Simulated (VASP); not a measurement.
BaFeO3:

```
Ba Fe O
1.0
     4.07921    0.00000    0.00000
     0.00000    4.07921    0.00000
     0.00000    0.00000    4.07921
Ba Fe O
1 1 3
Direct
  0.50000 0.50000 0.50000
  0.00000 0.00000 0.00000
  0.50000 0.00000 0.00000
  0.00000 0.50000 0.00000
  0.00000 0.00000 0.50000
```

The cell was built by a generator and needn't be a form met in nature.

| Property | Result |
| --- | --- |
| Program | VASP 6.6.1 |
| Task | relaxation of cell and atoms |
| Functional | PBE |
| Potentials or basis | VASP PAW PBE potentials, release 64 (Ba_sv, Fe, O) |
| Cutoff | 520 eV |
| k mesh | 4 × 4 × 4 |
| Occupations | gaussian, width 0.15 eV |
| Spin | collinear spin, ferromagnetic start |
| Starting moments | [0.0, 3.0, 0.0, 0.0, 0.0] μB |

At the start: pressure -10.0 GPa; volume 13.58 Å³/atom.

**Question.** Where does the relaxation end?

**Answer.** Over 3 steps the energy falls by 37.1 meV/atom and the volume is 12.47 Å³/atom (-8.2 %); space group Pm-3m (No. 221, to 0.05 Å); moment 3.47 μB per cell.

The path:
```tsv
step	energy change (eV)	largest force (eV/Å)	pressure (GPa)	volume (Å³)
1	0.0000	0.0000	-10.00	67.88
2	-0.1419	0.0000	6.10	59.89
3	-0.1857	0.0000	-0.15	62.33
```

Final structure:
```
CELL_PARAMETERS angstrom
3.96488 0.00000 0.00000
0.00000 3.96488 0.00000
0.00000 0.00000 3.96488
ATOMIC_POSITIONS crystal
Ba 0.50000 0.50000 0.50000
Fe 0.00000 0.00000 0.00000
O 0.50000 0.00000 0.00000
O 0.00000 0.50000 0.00000
O 0.00000 0.00000 0.50000
```

Caveat: the k mesh is coarse (spacing up to 0.39 Å⁻¹), so the values aren't converged; a cell with one magnetic atom can't hold antiferromagnetic order, which such compounds often take.

Run time: the PBE cell relaxation behind this (5 atoms in its input) took 46 s on one MPI rank of AMD EPYC 7R13 (Zen 3). Command: `mpirun -np 1 vasp_std > vasp.out`. The host was shared, so the time is rough.
